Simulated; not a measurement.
**Structures of NiSn3: which is lowest?**

Plane-wave DFT with scalar-relativistic PAW potentials, cutoff 420 eV, Γ-centred meshes chosen by cell and gap, Gaussian smearing with energies taken to zero width. Every cell was relaxed (cell and atoms) in a run of its own, within the symmetry of its start. Functional: PBE.

Relaxed structures (starts from databases or built by putting these elements on another compound's sites):
A. P6/mmm, 4 atoms in the computed cell, a = 5.078 Å, c = 4.877 Å; sites (symmetry × multiplicity) Ni 6/mmm × 1, Sn -6m2 × 2 + 6/mmm × 1; start: built
B. Pm-3m, 4 atoms in the computed cell, a = 4.491 Å; sites (symmetry × multiplicity) Ni m-3m × 1, Sn 4/mm.m × 3; start: built
C. Pm-3n, 8 atoms in the computed cell, a = 5.689 Å; sites (symmetry × multiplicity) Ni m-3. × 2, Sn -4m.2 × 6; start: built

Task: Rank them by energy. Could pressure change the order?

Result:
```tsv
structure	group	E − E(lowest) (meV/atom)	V (Å³/atom)	gap on mesh (eV)
A	P6/mmm	0.0	27.23	0.00
B	Pm-3m	24.1	22.65	0.00
C	Pm-3n	63	23.01	0.00
```

A is lowest, 24 meV/atom under B. B is denser by 4.58 Å³/atom, so pressure favours it: ΔE/ΔV, with ΔE in eV and 1 eV/Å³ = 160.2 GPa, gives about 0.8 GPa for equal enthalpy if both cells were rigid, a rough figure since the two compress differently. Other structures may lie lower than all of these, and vibrations aren't counted.

Spin polarisation was left out, and a magnetic state may lie lower.

Cost: 3 timed runs behind this (PBE cell relaxation; inputs of 4 to 8 atoms) needed 31 s to 1.7 min of wall time each, on one thread of Arm Neoverse V2. Launch command: `dft run input.yaml --threads 1 --pin off --max-ram 2560MiB --backend cpu --events-out ev --progress --plain --runs-dir out`. The hosts were shared, and the program was a development build.
